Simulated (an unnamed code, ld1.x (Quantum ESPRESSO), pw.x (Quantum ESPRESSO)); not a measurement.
**What a changed setting does to a pw.x run (diamond Si)**

Potential: norm-conserving Troullier–Martins (Kleinman–Bylander form), ld1.x (Quantum ESPRESSO) 7.5, PBEsol; core [Ne], reference 3s2 3p2; waves: 3s (bound): rc 1.45 bohr; 3p (bound): rc 2.35 bohr; 3d channel at 0.25 Ry: rc 2.10 bohr; local part: all-electron potential smoothed inside 1.65 bohr (lloc = -1); core correction: a·sin(br)/r model core, default radius (core density twice the valence density).

The reference run (k-mesh 9³, cutoffs 75/300 Ry, Fermi–Dirac 0.01 Ry, mixing_beta 0.4, conv_thr 1e-9, no spin) gives -0.60 GPa at 20.005 Å³/atom, where all-electron LAPW gives 0.14 GPa. This run, with its own iteration cap, changes electron_maxstep to 4, a wrong or extreme entry chosen on purpose.

```
&control
  calculation='scf', prefix='x', pseudo_dir='./', outdir='./tmp', tstress=.true., disk_io='none'
/
&system
  ibrav=0, nat=2, ntyp=1, ecutwfc=75, ecutrho=300, nbnd=11,
  occupations='smearing', smearing='fd', degauss=0.01
/
&electrons
  conv_thr=1e-09, mixing_beta=0.4, electron_maxstep=4
/
ATOMIC_SPECIES
Si 1.0 Si.UPF
CELL_PARAMETERS angstrom
  0.00000000 2.71464380 2.71464380
  2.71464380 0.00000000 2.71464380
  2.71464380 2.71464380 0.00000000
ATOMIC_POSITIONS crystal
Si 0.0000 0.0000 0.0000
Si 0.2500 0.2500 0.2500
K_POINTS automatic
9 9 9 0 0 0
```

```bash
pw.x < Si.scf.in > Si.scf.out
```

Task: How does the run end?

Result: It does not reach self-consistency within its iteration cap.

```
Message from routine setup:
     using ibrav=0 with symmetry is DISCOURAGED, use correct ibrav instead
     lattice parameter (alat)  =       7.2548  a.u.
     unit-cell volume          =     270.0009 (a.u.)^3
     number of electrons       =         8.00
     number of Kohn-Sham states=           11
     kinetic-energy cutoff     =      75.0000  Ry
     charge density cutoff     =     300.0000  Ry
     scf convergence threshold =      1.0E-09
     Exchange-correlation= PBESOL
     number of k points=    35  Fermi-Dirac smearing, width (Ry)=  0.0100
     iteration #  1     ecut=    75.00 Ry     beta= 0.40
     total energy              =     -19.30459680 Ry
     estimated scf accuracy    <       0.05607540 Ry
     iteration #  2     ecut=    75.00 Ry     beta= 0.40
     total energy              =     -19.30091673 Ry
     estimated scf accuracy    <       0.01499175 Ry
     iteration #  3     ecut=    75.00 Ry     beta= 0.40
     total energy              =     -19.30166699 Ry
     estimated scf accuracy    <       0.00020912 Ry
     iteration #  4     ecut=    75.00 Ry     beta= 0.40
     total energy              =     -19.30168652 Ry
     estimated scf accuracy    <       0.00000079 Ry
     convergence NOT achieved after   4 iterations: stopping
     Message from routine punch:
     Nothing written, as per user request (disk_io='none')
```

The run took about 14 s on one core of a shared host (Neoverse-N1, 64 threads, 498 GiB, load 38).
